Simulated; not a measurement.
input.yaml

```yaml
crystal:
  lattice:
    - [2.5387951, 0.0, 0.0]
    - [0.0, 2.5387951, 0.0]
    - [0.0, 0.0, 2.5387951]
  atoms:
    - { symbol: Si, position: [0.0, 0.0, 0.0] }
hamiltonian:
  xc: revpbe
  pseudopotentials:
    kind: paw
    paw:
      Si: "pseudopotentials/Si.paw"
basis:
  ecutwfc: 420
  fft_grid_basis: typed
kpoints:
  mp_grid: { grid: [20, 20, 20], shift: [0, 0, 0] }
magnetization:
  spin_polarized: false
scf:
  occupations: { method: fermi_dirac, width: 0.1 }
output:
  write_density: true
  write_potential: true
  elf: true
  volumetric_format: npy
```

Output

```
Engine: dft, x86_64-unknown-linux-gnu
Pseudopotentials: kind: paw
Pseudopotential: Si, paw, valence charge 4, recommended cutoff 420 eV (normal) 
Functional definition: revPBE
  parameter kappa = 1.245
  parameter beta = 0.06672455060314922
  exchange = pbe_x(kappa = kappa, mu = beta*pi^2/3)
  correlation = pbe_c(beta = beta)
Crystal: 1 atoms, lattice volume = 16.364 Å³
Basis set: ecut = 420 eV, 305 PW (Γ)
Bands: 6, of which v1, the nominal top of the filled ones, is band 2 counted from 1 (1 counted from 0)
Symmetry: 48 space group operations
Space group: Pm-3m (ITA 221), of the structure as read, at distance tolerance 2.5e-5 Å
k-points: 286 of 8000
Non-local potential: Si, projectors of the file, l = 0: 2, l = 1: 2, l = 2: 2
PAW form: soft (Blöchl's): semilocal exchange-correlation on the pseudo side does not see the compensation charge
PAW frozen core: Si, regenerated for the run's functional, and the local potential with it (the file was generated under x = pbe(κ = 0.804, μ = 0.2195149727645171), c = pbe(β = 0.06672455060314922))
PAW one-centre angular grid: Si, 110 points (default); XC on 64 Gauss nodes
Initial density: superposition of atomic densities (neutral atoms: chi_scale 0, normalization atom), corrected by the library's trained network
Initial wavefunctions: pseudopotential atomic-orbital guess
Functional: x = revpbe(κ = 1.245, μ = 0.2195149727645171), c = pbe(β = 0.06672455060314922)
SCF iter   1: F=—  HF=-637.669878 eV  |F-HF|=—  |Δ(HF+E_count)|=         —  Δρ=1.92e-3  dr2=6.91e-4  ethr=1.77e-3  ⟨swp⟩=5.1  Hψ=16102  notcnv=0
SCF iter   2: F=—  HF=-637.669800 eV  |F-HF|=—  |Δ(HF+E_count)|=   7.84e-5  Δρ=9.46e-4  dr2=1.65e-4  ethr=1.73e-5  ⟨swp⟩=1.8  Hψ=4287  notcnv=0
SCF iter   3: F=—  HF=-637.669807 eV  |F-HF|=—  |Δ(HF+E_count)|=   6.62e-6  Δρ=1.22e-4  dr2=3.05e-6  ethr=4.13e-6  ⟨swp⟩=2.3  Hψ=2289  notcnv=0
SCF iter   4: F=—  HF=-637.669806 eV  |F-HF|=—  |Δ(HF+E_count)|=   5.32e-7  Δρ=2.24e-5  dr2=7.31e-8  ethr=7.63e-8  ⟨swp⟩=2.0  Hψ=2295  notcnv=0
iter 5 did not close the SCF: its close was put off for the readings that it lacked (scf_convergence_deferred on its scf_iter line)
SCF iter   5: F=-637.669806 eV  HF=-637.669806 eV  |F-HF|=1.01e-9  |Δ(HF+E_count)|=   7.76e-8  Δρ=5.63e-6  dr2=6.51e-9  ethr=1.83e-9  ⟨swp⟩=2.3  Hψ=2262  notcnv=0
SCF iter   6: F=-637.669806 eV  HF=-637.669806 eV  |F-HF|=1.61e-11  |Δ(HF+E_count)|=   1.76e-9  Δρ=7.58e-7  dr2=1.26e-10  ethr=1.63e-10  ⟨swp⟩=1.1  Hψ=4946  notcnv=0
SCF 1 converged in 6 iterations: F = -637.669806 eV  dr2 = 1.26e-10
SCF converged after 6 iterations
Free energy (F): -637.669806 eV
Harris-Foulkes:  -637.669806 eV  (|F-HF|=1.61e-11)
Internal energy: -637.655864 eV  (E = F + TS)
E sigma→0 (E₀):  -637.662835 eV
Entropy (-TS):   -0.013942 eV (-13.942 meV/atom)
Fermi energy:    8.686263 eV
--- Per-component energies (eV) ---
  E_band       = 14.006348
  E_kinetic    = 40.049094
  E_local      = -5.981969  (includes V_loc(G=0)·N_el)
  E_nonlocal   = 25.141008
  E_hartree    = 1.796884
  E_xc         = -55.413381
  E_vxc        = -46.913712  (∫ρ·V_xc dr)
  E_paw        = -514.486911  (= ΣΔE_a)
  E_vpaw       = -1.881875  (= ΣTr[D̂ρ^β])
  E_aug_tail   = 0.000007  (compensation charges beyond the density's cutoff)
  E_ewald      = -128.741631
  E_core_change = -0.018965  (= ΣΔE_core)
  E_smearing   = -0.013942  (= −TS)
  E_closure    = 0.000000  (closes the sum)
  Σ components = -637.669806   (vs F -637.669806, Δ=0.00e0)
--- Band table (eV; the first three rows and the last of 286) ---
  k-point 0: bands = ["-4.4135", "16.1187", "16.1187", "16.3383", "16.3383", "16.3383"]
  k-point 1: bands = ["-4.3584", "14.5212", "16.1630", "16.3840", "16.3840", "17.8518"]
  k-point 2: bands = ["-4.1932", "12.8041", "16.2956", "16.5211", "16.5211", "19.2937"]
  k-point 285: bands = ["9.2368", "9.2368", "9.2368", "12.1975", "13.8259", "13.8259"]
```

Timing: the run behind this took 0.71 s of wall time on 2 threads (processor not recorded). The program was a development build.
